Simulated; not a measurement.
**Calculated with an electronic-structure code: ThSi2Pt2, relaxation**

input.yaml:

```yaml
crystal:
  lattice:
    - [0.0, 4.178624, 0.0]
    - [4.178624, 0.0, 0.0]
    - [2.089312, 2.089312, -4.950078]
  atoms:
    - { symbol: Pt, position: [0.75, 0.25, 0.5] }
    - { symbol: Pt, position: [0.25, 0.75, 0.5] }
    - { symbol: Si, position: [0.375, 0.375, 0.25] }
    - { symbol: Si, position: [0.625, 0.625, 0.75] }
    - { symbol: Th, position: [0.0, 0.0, 0.0] }
  symmetry: { tolerance: 0.0003 }
kpoints:
  mp_grid: { grid: [7, 7, 7], shift: [0, 0, 0] }
magnetization:
  spin_polarized: false
scf:
  occupations: { method: fermi_dirac }
  lower_state_search: "off"
hamiltonian:
  pseudopotentials: { kind: paw }
  xc: pbe
basis:
  ecutwfc: 420
  fft_grid_basis: typed
relax:
  max_steps: 60
  cell: { p_target: 0.0 }
output:
  forces: true
  stress: true
  eigenvalues: true
  bader: true
  populations: true
  elf: true
  write_potential: true
  volumetric_format: npy
  dos:
    e_range: [-12, 8]
    de: 0.05
    projected: { site_lists: { Pt: [Pt], Si: [Si], Th: [Th] } }
  write_density: true
checkpoint:
  read: saved_state
```

Run with:

```bash
dft run input.yaml --threads 2 --pin off --max-ram 3584MiB --backend cpu --events-out ev --progress --plain --runs-dir out
```

Origin of the cell: a known structure type with other elements, at an estimated volume, so it need not be a known compound.

The smearing width isn't typed, so it takes its default of 0.1 eV.

The saved state is a converged single point of the same cell.

Steps («new basis» is an SCF on plane waves selected anew at the same cell):

```json
{"step": "1", "ΔF (meV/atom)": "0.0", "max force component (eV/Å)": "1.352", "P (GPa)": "10.87", "volume (Å³)": "86.43", "SCF iterations": "5", "step was": "accepted"}
{"step": "2", "ΔF (meV/atom)": "-31.7", "max force component (eV/Å)": "0.244", "P (GPa)": "-4.91", "volume (Å³)": "94.10", "SCF iterations": "7", "step was": "accepted"}
{"step": "3", "ΔF (meV/atom)": "-43.1", "max force component (eV/Å)": "0.192", "P (GPa)": "-0.74", "volume (Å³)": "91.41", "SCF iterations": "6", "step was": "accepted"}
{"step": "4", "ΔF (meV/atom)": "-44.0", "max force component (eV/Å)": "0.012", "P (GPa)": "-0.01", "volume (Å³)": "90.82", "SCF iterations": "6", "step was": "accepted"}
{"step": "5", "ΔF (meV/atom)": "-44.0", "max force component (eV/Å)": "0.000", "P (GPa)": "0.00", "volume (Å³)": "90.80", "SCF iterations": "5", "step was": "accepted"}
{"step": "6", "ΔF (meV/atom)": "-44.2", "max force component (eV/Å)": "0.001", "P (GPa)": "0.00", "volume (Å³)": "90.80", "SCF iterations": "5", "step was": "new basis"}
```

Step 1, with forces in eV/Å:

```xyz
5
Lattice="0.000 4.179 0.000 4.179 0.000 0.000 2.089 2.089 -4.950" Properties=species:S:1:pos:R:3:forces:R:3 pbc="T T T" step=1
Pt    2.089    4.179   -2.475    0.000    0.000    0.000
Pt    4.179    2.089   -2.475    0.000    0.000    0.000
Si    2.089    2.089   -1.238    0.000    0.000    1.352
Si    4.179    4.179   -3.713    0.000    0.000   -1.352
Th    0.000    0.000    0.000    0.000    0.000    0.000
```

Step 2, with forces in eV/Å:

```xyz
5
Lattice="0.000 4.324 0.000 4.324 0.000 0.000 2.162 2.162 -5.033" Properties=species:S:1:pos:R:3:forces:R:3 pbc="T T T" step=2
Pt    2.162    4.324   -2.517    0.000    0.000    0.000
Pt    4.324    2.162   -2.517    0.000    0.000    0.000
Si    2.162    2.162   -1.236    0.000    0.000    0.244
Si    4.324    4.324   -3.797    0.000    0.000   -0.244
Th    0.000    0.000    0.000    0.000    0.000    0.000
```

Step 3, with forces in eV/Å:

```xyz
5
Lattice="0.000 4.284 0.000 4.284 0.000 0.000 2.142 2.142 -4.980" Properties=species:S:1:pos:R:3:forces:R:3 pbc="T T T" step=3
Pt    2.142    4.284   -2.490    0.000    0.000    0.000
Pt    4.284    2.142   -2.490    0.000    0.000    0.000
Si    2.142    2.142   -1.208    0.000    0.000    0.192
Si    4.284    4.284   -3.773    0.000    0.000   -0.192
Th    0.000    0.000    0.000    0.000    0.000    0.000
```

Step 6, with forces in eV/Å:

```xyz
5
Lattice="0.000 4.269 0.000 4.269 0.000 0.000 2.135 2.135 -4.982" Properties=species:S:1:pos:R:3:forces:R:3 pbc="T T T" step=6
Pt    2.135    4.269   -2.491    0.000    0.000    0.000
Pt    4.269    2.135   -2.491    0.000    0.000    0.000
Si    2.135    2.135   -1.192    0.000    0.000   -0.001
Si    4.269    4.269   -3.790    0.000    0.000    0.001
Th    0.000    0.000    0.000    0.000    0.000    0.000
```

* Free energy lowered by: 44.2 meV/atom
* Volume change: 5.06 %
* Final pressure: 0.00 GPa
* Relaxation steps listed: 6

Caveats: no moments, though an odd count or open d shells may carry them; no spin-orbit coupling, though heavy elements are present; the relaxation held the start's symmetry, so the end may be a saddle point.

It ran for 42 s of wall time on 2 CPU thread(s) of a shared host, from a saved density.
